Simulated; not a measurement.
LaS in the WC-type structure

Method: r²SCAN, scalar-relativistic; no spin polarisation; PAW, 500 eV, 10×10×10 k-mesh, Gaussian smearing of 0.05 eV; PAW files: the program's generated set soft_2.

Space group P-6m2 (No. 187). a = 3.979 Å, b = 3.979 Å, c = 3.792 Å, α = 90.00°, β = 90.00°, γ = 120.00°
| atom | site | symmetry | x | y | z |
| --- | --- | --- | --- | --- | --- |
| La | 1a | -6m2 | 0.0000 | 0.0000 | 0.0000 |
| S | 1f | -6m2 | 0.6667 | 0.3333 | 0.5000 |

The start was a prototype's sites filled with these elements. The Crystallography Open Database lists the compound in space group Fm-3m (rock salt), so this is a trial structure.

The cell above was scaled in volume, and shape and atoms were relaxed at each volume within its symmetry. Energies are counted from the cell above.

The cell is relaxed to zero pressure at this level.

```csv
V (Å³/atom),ΔE (meV/atom),P (GPa)
24.96,10.6,3.3
25.48,2.7,1.6
26.00,0.0,0.1
26.52,2.0,-1.3
27.04,8.3,-2.6
27.81,24.9,-4.2
```

Question: What do the points give for the equilibrium volume, the bulk modulus and its pressure derivative (third-order Birch–Murnaghan)?

Answer: V0 = 26.02 Å³/atom, B0 = 72 GPa, B0′ = 4.0.

B0·V0 = 72.2 GPa × 26.02 Å³ = 11.73 eV/atom sets the scale: near the minimum ΔE ≈ ½ B0 V0 x², with x = V/V0 − 1, and a pressure of 0.7 GPa squeezes the volume by about 1 %. At the ends of the curve: x = −4.1 % predicts 9.9 meV/atom and the run gives 10.6; x = +6.9 % predicts 27.8 meV/atom and the run gives 24.9. The curve is steeper than the parabola on the compressed side and flatter on the expanded side: the bulk modulus rises with pressure.

Spin–orbit coupling, which matters for such heavy elements, is left out. The cell is a metal with an odd number of electrons, and spin polarisation wasn't tried.

Wall time of the runs with 2 atoms in the input, where recorded: r2SCAN single point, 35 s; r2SCAN fixed-volume relaxation (5 runs), 33 to 38 s each. They ran on 2 threads of Arm Neoverse V2. Launch command: `dft run input.yaml --threads 2 --pin off --max-ram 2662MiB --backend cpu --events-out ev --progress --plain --runs-dir out`. Each time covers all that its run computed. The hosts were shared with other jobs. The program was a development build.
